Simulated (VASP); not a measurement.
# WS2 in VASP: a series of runs

The runs below take WS2 through single point, with PBE+D3(BJ).

Everything below comes from runs of VASP 6.6.1. Logs are shortened: lines on timing, memory, paths and dates and some standing lists are left out, and cuts for length are marked.

## (1) The structure

The cell holds a slab with vacuum, 3 atoms: a = 3.168 Å, b = 3.168 Å, c = 32.000 Å, α = 90.00°, β = 90.00°, γ = 120.00°.

The cell was built by a generator and needn't be a form met in nature.

## (2) Single point, PBE+D3(BJ)

Contents of INCAR:

```
PREC = Accurate
ENCUT = 520
EDIFF = 1E-6
ISMEAR = 0
SIGMA = 0.1
LREAL = F
LASPH = T
NELM = 80
ALGO = Fast
ISIF = 2
LWAVE = F
LCHARG = T
LDIPOL = T
IDIPOL = 3
DIPOL = 0.5 0.5 0.500
GGA = PE
IVDW = 12
LELF = T
LVHAR = T
LVACPOTAV = T
NBANDS = 20
```

Contents of KPOINTS:

```
Automatic mesh
0
Gamma
  15 15 1
```

Contents of POSCAR:

```
WS2
1.0
    3.1682882338      0.0000000000      0.0000000000
   -1.5841441169      2.7438180970      0.0000000000
    0.0000000000      0.0000000000     32.0000000000
W S
1 2
Direct
    0.0000000000      0.0000000000      0.5000000000
    0.3333333333      0.6666666667      0.5497824622
    0.6666666667      0.3333333333      0.4502175378
```

Potentials or basis: VASP PAW PBE potentials, release 64 (W_sv, S).

Command:

```sh
cat potpaw_PBE.64/W_sv/POTCAR potpaw_PBE.64/S/POTCAR > POTCAR
mpirun -np 1 vasp_std > vasp.out
```

OUTCAR:

```text
PREC = Accurate
   ENCUT = 520
   EDIFF = 1E-6
   ISMEAR = 0
   LREAL = F
   LASPH = T
   NELM = 80
   ISIF = 2
   GGA = PE
   IVDW = 12
 IVDW          = 12

 ion  position               nearest neighbor table
   1  0.000  0.000  0.500-   2 2.43   3 2.43   3 2.43   2 2.43   3 2.43   2 2.43
   2  0.333  0.667  0.550-   1 2.43   1 2.43   1 2.43
   3  0.667  0.333  0.450-   1 2.43   1 2.43   1 2.43

  LATTYP: Found a hexagonal cell.
 ALAT       =     3.1682882338
 C/A-ratio  =    10.1000911655

  Lattice vectors:

 A1 = (   3.1682882338,   0.0000000000,   0.0000000000)
 A2 = (  -1.5841441169,   2.7438180970,   0.0000000000)
 A3 = (   0.0000000000,   0.0000000000,  32.0000000000)

Analysis of symmetry for initial positions (statically):
=====================================================================
 Subroutine PRICEL returns:
 Original cell was already a primitive cell.

 Routine SETGRP: Setting up the symmetry group for a
 hexagonal supercell.

 Subroutine GETGRP returns: Found 12 space group operations
 (whereof 12 operations were pure point group operations)
 out of a pool of 24 trial point group operations.

The static configuration has the point symmetry D_3d.

Analysis of symmetry for dynamics (positions and initial velocities):
=====================================================================
 Subroutine PRICEL returns:
 Original cell was already a primitive cell.

 Routine SETGRP: Setting up the symmetry group for a
 hexagonal supercell.

 Subroutine GETGRP returns: Found 12 space group operations
 (whereof 12 operations were pure point group operations)
 out of a pool of 24 trial point group operations.

The dynamic configuration has the point symmetry D_3d.

 Subroutine INISYM returns: Found 12 space group operations
 (whereof 12 operations are pure point group operations),
 and found     1 'primitive' translations

----------------------------------------------------------------------------------------

                                     Primitive cell

  volume of cell :     278.1826

  direct lattice vectors                    reciprocal lattice vectors
     3.168288234  0.000000000  0.000000000     0.315627849  0.182227824  0.000000000
    -1.584144117  2.743818097  0.000000000     0.000000000  0.364455647  0.000000000
     0.000000000  0.000000000 32.000000000     0.000000000  0.000000000  0.031250000

  length of vectors
     3.168288234  3.168288234 32.000000000     0.364455647  0.364455647  0.031250000

  position of ions in fractional coordinates (direct lattice)
     0.000000000  0.000000000  0.500000000
     0.333333333  0.666666667  0.549782462
     0.666666667  0.333333333  0.450217538

  ion indices of the primitive-cell ions
   primitive index   ion index
                 1           1
                 2           2
                 3           3

----------------------------------------------------------------------------------------

 KPOINTS: Automatic mesh

Automatic generation of k-mesh.
 Grid dimensions read from file:
 generate k-points for:   15   15    1

 Generating k-lattice:

  Cartesian coordinates                     Fractional coordinates (reciprocal lattice)
     0.021041857  0.012148522  0.000000000     0.066666667  0.000000000  0.000000000
     0.000000000  0.024297043  0.000000000     0.000000000  0.066666667  0.000000000
     0.000000000  0.000000000  0.031250000     0.000000000  0.000000000  1.000000000

  Length of vectors
     0.024297043  0.024297043  0.031250000

  Shift w.r.t. Gamma in fractional coordinates (k-lattice)
     0.000000000  0.000000000  0.000000000

 Subroutine IBZKPT returns following result:
 ===========================================

 Found     27 irreducible k-points:

 Following reciprocal coordinates:
            Coordinates               Weight
  0.000000  0.000000  0.000000      1.000000
  0.066667 -0.000000  0.000000      6.000000
  0.133333  0.000000  0.000000      6.000000
  0.200000 -0.000000  0.000000      6.000000
  0.266667  0.000000  0.000000      6.000000
  0.333333 -0.000000  0.000000      6.000000
[... 16 lines left out ...]
  0.333333  0.200000  0.000000     12.000000
  0.400000  0.200000  0.000000      6.000000
 [... further k-points ...]
   k-points           NKPTS =     27   k-points in BZ     NKDIM =     27   number of bands    NBANDS=     20
   number of dos      NEDOS =    301   number of ions     NIONS =      3
   total plane-waves  NPLWV = 138240
   dimension x,y,z NGX =    24 NGY =   24 NGZ =  240
   dimension x,y,z NGXF=    48 NGYF=   48 NGZF=  480
   ions per type =               1   2
   NGX,Y,Z   is equivalent  to a cutoff of  12.59, 12.59, 12.47 a.u.
   NGXF,Y,Z  is equivalent  to a cutoff of  25.19, 25.19, 24.94 a.u.
 SYSTEM =  unknown system
   PREC   = accura    normal or accurate (medium, high low for compatibility)
   ISTART =      0    job   : 0-new  1-cont  2-samecut
   ICHARG =      2    charge: 1-file 2-atom 10-const
[... 31 lines left out ...]
   GGA     = PE    functional components
   LHFCALC =     F    Hartree Fock is set to
   AEXX    =    0.0000 exact exchange contribution
   IVDW    =    12    specifies the selected vdW correction
   LEPSILON=     F    determine dielectric tensor
   LRPA    =     F    only Hartree local field effects (RPA)
 non-spin polarized calculation
 RMM-DIIS sequential band-by-band and
 Gauss-broadening in eV      SIGMA  =   0.10
  energy-cutoff  :      520.00
  volume of cell :      278.18
 maximum number of plane-waves:      7529
 NGX is ok and might be reduce to    24
   NGX = 11   NGY = 11   NGZ =119

 dipolmoment           0.000000      0.000000      0.000000 electrons x Angstroem

 number of electron      25.9999997 magnetization

 dipolmoment           0.000000      0.000000     -0.000000 electrons x Angstroem

 Free energy of the ion-electron system (eV)
  ---------------------------------------------------
  ext. energy  EPLUGINS =         0.00000000
  ---------------------------------------------------
  free energy    TOTEN  =       -22.77697260 eV

  energy without entropy =      -22.76935045  energy(sigma->0) =      -22.77316153

 E-fermi :  -2.4148     XC(G=0):  -2.4679

 val. band max:       -2.4310761341   @ k =   0.0667  -0.0000   0.0000
 cond. band min:      -2.3702205828   @ k =   0.3333   0.2667   0.0000
 fundamental gap:      0.0608555513
 Fermi energy:        -2.4148027443

 k-point     1 :       0.0000    0.0000    0.0000
  band No.  band energies     occupation
      1     -77.4115      2.00000
      2     -41.5517      2.00000
      3     -41.5383      2.00000
      4     -41.5383      2.00000
      5     -17.9788      2.00000
      6     -16.5037      2.00000
[... 12 lines left out ...]
     19       1.9474      0.00000
     20       2.4453      0.00000

 k-point     2 :       0.0667   -0.0000    0.0000
  band No.  band energies     occupation
      1     -77.4107      2.00000
      2     -41.5536      2.00000
      3     -41.5490      2.00000
      4     -41.5419      2.00000
      5     -17.9003      2.00000
      6     -16.4809      2.00000
[... 12 lines left out ...]
     19       2.0517      0.00000
     20       2.5474      0.00000

 k-point     3 :       0.1333    0.0000    0.0000
  band No.  band energies     occupation
      1     -77.4085      2.00000
      2     -41.5964      2.00000
      3     -41.5519      2.00000
      4     -41.5412      2.00000
      5     -17.6719      2.00000
      6     -16.4149      2.00000
[... 12 lines left out ...]
     19       2.3603      0.00000
     20       2.8084      0.00000

 k-point     4 :       0.2000   -0.0000    0.0000
  band No.  band energies     occupation
      1     -77.4053      2.00000
      2     -41.6590      2.00000
      3     -41.5666      2.00000
      4     -41.5298      2.00000
      5     -17.3161      2.00000
      6     -16.3115      2.00000
[... 429 lines left out ...]
 k-point    23 :       0.3333    0.2000    0.0000
  band No.  band energies     occupation
      1     -77.3929      2.00000
      2     -41.8337      2.00000
      3     -41.6868      2.00000
      4     -41.4855      2.00000
      5     -15.8612      2.00000
      6     -15.4959      2.00000
[... 12 lines left out ...]
     19       4.2073      0.00000
     20       5.2524      0.00000

 k-point    24 :       0.4000    0.2000    0.0000
  band No.  band energies     occupation
      1     -77.3923      2.00000
      2     -41.8403      2.00000
      3     -41.6948      2.00000
      4     -41.4832      2.00000
      5     -15.8323      2.00000
      6     -15.3728      2.00000
[... 12 lines left out ...]
     19       4.0198      0.00000
     20       5.8840      0.00000

 [... further k-points ...]

------------------------ aborting loop because EDIFF is reached ----------------------------------------

 vacuum level on the upper side and lower side of the slab       (xc-potential included)        -0.103        -0.103

 Edisp (eV)   -0.92327

 E8    (eV) :    -0.4160

  FORCE on cell =-STRESS in cart. coord.  units (eV):
  Direction    XX          YY          ZZ          XY          YZ          ZX
  --------------------------------------------------------------------------------------
  -------------------------------------------------------------------------------------
  Total      -0.01538    -0.01538    -0.03485     0.00000     0.00000     0.00000
  in kB      -0.08859    -0.08859    -0.20071     0.00000     0.00000     0.00000
  external pressure =       -0.13 kB  Pullay stress =        0.00 kB

 VOLUME and BASIS-vectors are now :
 -----------------------------------------------------------------------------
  energy-cutoff  :      520.00
  volume of cell :      278.18
      direct lattice vectors                 reciprocal lattice vectors
     3.168288234  0.000000000  0.000000000     0.315627849  0.182227824  0.000000000
    -1.584144117  2.743818097  0.000000000     0.000000000  0.364455647  0.000000000
     0.000000000  0.000000000 32.000000000     0.000000000  0.000000000  0.031250000

 POSITION                                       TOTAL-FORCE (eV/Angst)
 -----------------------------------------------------------------------------------
      0.00000      0.00000     16.00000         0.000000     -0.000000      0.000000
     -0.00000      1.82921     17.59304         0.000000      0.000000     -0.002226
      1.58414      0.91461     14.40696        -0.000000      0.000000      0.002226
 -----------------------------------------------------------------------------------
    total drift:                                0.000000      0.000000     -0.000000

  FREE ENERGIE OF THE ION-ELECTRON SYSTEM (eV)
  ---------------------------------------------------
  free  energy   TOTEN  =       -23.7002458887 eV

  energy  without entropy=      -23.6926237343  energy(sigma->0) =      -23.69643481

 vacuum level on the upper side and lower side of the slab         2.407         2.407
```

Wall time 3.3 min (1 thread of Intel Xeon 6975P-C (Granite Rapids), shared host); peak memory 0.42 GiB.

Results:

- Free energy: -23.7002 eV
- Band gap on the k mesh: none (metal or under the smearing width)
- Dispersion energy per atom: -0.308 eV
- Work function of the upper face: 4.82 eV
- Work function of the lower face: 4.82 eV

Forces in eV/Å, atoms in the order of the input:
```
W    0.000  0.000  0.000
S    0.000  0.000 -0.002
S    0.000  0.000  0.002
```

## (3) Single point, PBE+D3(BJ)

This run uses another cell than the first one, of 93.11 Å³/atom, 1.004 times its volume.

Contents of INCAR:

```
SYSTEM = WS2
PREC = Accurate ; ENCUT = 520
EDIFF = 1E-7 ; ISMEAR = 0
SIGMA = 0.1 ; LREAL = .FALSE.
LASPH = .TRUE. ; NELM = 60
ALGO = Fast ; ISIF = 2
LWAVE = .FALSE. ; LCHARG = .FALSE.
LDIPOL = .TRUE. ; IDIPOL = 3
DIPOL = 0.5 0.5 0.500 ; GGA = PE
IVDW = 12 ; NBANDS = 20
```

Contents of KPOINTS:

```
regular mesh
0
G
  15 15 1
  0 0 0
```

Contents of POSCAR:

```
WS2
1.0
    3.1747984310      0.0000000000      0.0000000000
   -1.5873992155      2.7494560931      0.0000000000
    0.0000000000      0.0000000000     32.0000000000
W S
1 2
Direct
    0.0000000000      0.0000000000      0.5000000000
    0.3333333333      0.6666666667      0.5495448923
    0.6666666667      0.3333333333      0.4504551077
```

Potentials or basis: VASP PAW PBE potentials, release 64 (W_sv, S).

Command:

```sh
cat potpaw_PBE.64/W_sv/POTCAR potpaw_PBE.64/S/POTCAR > POTCAR
mpirun -np 1 vasp_std > vasp.out
```

Wall time 2.9 min (1 thread of Intel Xeon 6975P-C (Granite Rapids), shared host); peak memory 0.41 GiB.

Results (log left out):

- Free energy: -23.6999 eV
- Largest force: 0.059 eV/Å
- Band gap on the k mesh: none (metal or under the smearing width)
- Dispersion energy per atom: -0.307 eV

Forces on the atoms (eV/Å):
```
W    0.000  0.000  0.000
S    0.000  0.000  0.059
S    0.000  0.000 -0.059
```

Levels at points of the mesh, in eV from the Fermi level:
| k point | band 10 | band 11 | band 12 | band 13 | band 14 | band 15 | band 16 | band 17 |
| --- | --- | --- | --- | --- | --- | --- | --- | --- |
| (0.00, 0.00, 0.00) | -3.35 | -1.02 | -0.81 | -0.81 | -0.49 | -0.49 | 3.42 | 3.42 |

## (4) Single point, PBE+D3(BJ)

This run uses another cell than the first one, of 120.78 Å³/atom, 1.302 times its volume.

Contents of INCAR:

```
SYSTEM = WS2
PREC     = Accurate       ! precision mode
ENCUT    = 520            ! plane-wave cutoff, eV
EDIFF    = 1E-7           ! SCF threshold, eV
ISMEAR   = 0              ! smearing method
SIGMA    = 0.1            ! smearing width, eV
LREAL    = .FALSE.        ! projectors in reciprocal space
LASPH    = .TRUE.         ! aspherical terms in the spheres
NELM     = 100            ! most SCF steps
ALGO     = Fast           ! electronic algorithm
ISIF     = 2              ! what is computed and relaxed
LWAVE    = .FALSE.        ! write WAVECAR
LCHARG   = .TRUE.         ! write CHGCAR
LDIPOL   = .TRUE.       
IDIPOL   = 3            
DIPOL    = 0.5 0.5 0.500
GGA      = PE             ! functional
IVDW     = 12             ! dispersion correction
LELF     = .TRUE.         ! ELF
LVHAR    = .TRUE.       
LVACPOTAV= .TRUE.       
NBANDS   = 20             ! bands
```

Contents of KPOINTS:

```
Automatic mesh
0
G
  6 6 1
  0 0 0
```

Contents of POSCAR:

```
WS2
1.0
    3.6158755200      0.0000000000      0.0000000000
   -1.8079377600      3.1314400572      0.0000000000
    0.0000000000      0.0000000000     32.0000000000
W S
1 2
Direct
    0.0000000000      0.0000000000      0.5000000000
    0.3333333333      0.6666666667      0.5479194503
    0.6666666667      0.3333333333      0.4520805497
```

Command:

```sh
cat potpaw_PBE.64/W_sv/POTCAR potpaw_PBE.64/S/POTCAR > POTCAR
mpirun -np 1 vasp_std > vasp.out
```

It took 2 min on 1 thread of Intel Xeon 6975P-C (Granite Rapids), shared host; peak memory 0.46 GiB.

Results (log left out):

```yaml
Free_energy: -22.4488 eV
Largest_force: 1.866 eV/Å
Band_gap_on_the_k_mesh: none (metal or under the smearing width)
Dispersion_energy_per_atom: -0.235 eV
Work_function_of_the_upper_face: 5.28 eV
Work_function_of_the_lower_face: 5.28 eV
```

Forces on the atoms (eV/Å):
```
W    0.000  0.000  0.000
S    0.000  0.000 -1.866
S    0.000  0.000  1.866
```

Levels at points of the mesh, in eV from the Fermi level:
```csv
k point,band 10,band 11,band 12,band 13,band 14,band 15,band 16,band 17
"(0.00, 0.00, 0.00)",-2.16,-1.10,-1.10,-0.71,-0.71,-0.02,2.83,2.83
"(0.50, 0.00, 0.00)",-3.78,-2.61,-2.17,-1.16,0.56,0.95,3.09,3.67
```

Spin-orbit coupling is left out, which matters for the levels of W.

## (5) Single point, PBE+D3(BJ) (the lower layer alone in the bilayer's cell)

Contents of INCAR:

```
SYSTEM = WS2
PREC = Accurate
ENCUT = 520
EDIFF = 1E-7
ISMEAR = 0
SIGMA = 0.1
LREAL = .FALSE.
LASPH = .TRUE.
NELM = 100
ALGO = Normal
ISIF = 2
LWAVE = .FALSE.
LCHARG = .FALSE.
LDIPOL = .TRUE.
IDIPOL = 3
DIPOL = 0.5 0.5 0.255
GGA = PE
IVDW = 12
NBANDS = 20
```

Contents of KPOINTS:

```
Automatic mesh
0
G
  12 12 1
  0 0 0
```

Contents of POSCAR:

```
WS2
1.0
    3.1682885381      0.0000000000      0.0000000000
   -1.5841442690      2.7438183605      0.0000000000
    0.0000000000      0.0000000000     23.8721544203
W S
1 2
Direct
    0.0000000000      0.0000000000      0.2552362262
    0.3333333333      0.6666666667      0.3219683098
    0.6666666667      0.3333333333      0.1885041426
```

Command:

```sh
cat potpaw_PBE.64/W_sv/POTCAR potpaw_PBE.64/S/POTCAR > POTCAR
mpirun -np 1 vasp_std > vasp.out
```

Wall time 68 s (1 thread of Intel Xeon Platinum 8559C (Emerald Rapids), shared host); peak memory 0.35 GiB.

The run converged. Its results:

```yaml
Free_energy: -23.6939 eV
Largest_force: 0.036 eV/Å
Band_gap_on_the_k_mesh: none (metal or under the smearing width)
Dispersion_energy_per_atom: -0.308 eV
```

Forces on the atoms (eV/Å):
```
W    0.000  0.000  0.000
S    0.000  0.000  0.036
S    0.000  0.000 -0.036
```

Levels at points of the mesh, in eV from the Fermi level:
| k point | band 11 | band 12 | band 13 | band 14 | band 15 | band 16 |
| --- | --- | --- | --- | --- | --- | --- |
| (0.00, 0.00, 0.00) | -1.03 | -0.76 | -0.76 | -0.44 | -0.44 | 3.43 |
| (0.50, 0.00, 0.00) | -3.24 | -2.31 | -1.88 | 1.78 | 2.40 | 3.81 |

## (6) Single point, PBE+D3(BJ)

This run uses another cell than the first one, of 93.11 Å³/atom, 1.004 times its volume.

Contents of INCAR:

```
  ALGO = Fast
  DIPOL = 0.5 0.5 0.500
  EDIFF = 1E-7
  ENCUT = 520
  GGA = PE
  IDIPOL = 3
  ISIF = 2
  ISMEAR = 0
  IVDW = 12
  LASPH = T
  LCHARG = F
  LDIPOL = T
  LREAL = F
  LWAVE = F
  NBANDS = 20
  NELM = 100
  PREC = Accurate
  SIGMA = 0.1
```

Contents of KPOINTS:

```
k-points
0
Gamma
  6 6 1
```

Contents of POSCAR:

```
WS2
1.0
    3.1747942697      0.0000000000      0.0000000000
   -1.5873971348      2.7494524893      0.0000000000
    0.0000000000      0.0000000000     32.0000000000
W S
1 2
Direct
    0.0000000000      0.0000000000      0.5000000000
    0.3333333333      0.6666666667      0.5495449132
    0.6666666667      0.3333333333      0.4504550868
```

Potentials or basis: VASP PAW PBE potentials, release 64 (W_sv, S).

Command:

```sh
cat potpaw_PBE.64/W_sv/POTCAR potpaw_PBE.64/S/POTCAR > POTCAR
mpirun -np 1 vasp_std > vasp.out
```

Run time: 53 s. Hardware: 1 thread of Intel Xeon Platinum 8559C (Emerald Rapids), shared host; peak memory 0.36 GiB.

The run converged. Its results:

| Quantity | Value |
| --- | --- |
| Free energy | -23.7425 eV |
| Largest force | 0.004 eV/Å |
| Band gap on the k mesh | none (metal or under the smearing width) |
| Dispersion energy per atom | -0.307 eV |

Forces in eV/Å, atoms in the order of the input:
```
W    0.000  0.000  0.000
S    0.000  0.000  0.004
S    0.000  0.000 -0.004
```

Levels at points of the mesh, in eV from the Fermi level:
```tsv
k point	band 9	band 10	band 11	band 12	band 13	band 14	band 15	band 16	band 17	band 18
(0.00, 0.00, 0.00)	-3.90	-3.10	-0.76	-0.55	-0.55	-0.23	-0.23	3.67	3.67	4.49
(0.50, 0.00, 0.00)	-5.00	-4.06	-3.01	-2.05	-1.67	1.96	2.62	4.06	4.36	4.80
```

Caveat: the k mesh is coarse (spacing up to 0.38 Å⁻¹), so the values aren't converged. The run has no spin-orbit coupling, so splittings on W are missing.

## (7) Overview

| cell | k mesh | mesh quality | gap on the mesh (eV) | largest force (eV/Å) | work function (eV) |
| --- | --- | --- | --- | --- | --- |
| P-3m1, 92.73 Å³/atom | 15 × 15 × 1 | not flagged | none | - | 4.82 |
| P-3m1, 93.11 Å³/atom | 15 × 15 × 1 | not flagged | none | 0.06 | - |
| P-3m1, 120.78 Å³/atom | 6 × 6 × 1 | not flagged | none | 1.87 | 5.28 |
| the lower layer alone in the bilayer's cell | 12 × 12 × 1 | not flagged | none | 0.04 | - |
| P-3m1, 93.11 Å³/atom | 6 × 6 × 1 | coarse | none | - | - |

Alike in all rows: task single point; level PBE+D3(BJ); potentials or basis VASP PAW PBE potentials, release 64 (W_sv, S); no spin polarisation; cutoff (eV) 520; smearing gaussian 0.1 eV.

Caveats: some runs use coarse meshes.

Total energies depend on the potentials used, so only differences within one code and one set of settings carry meaning.
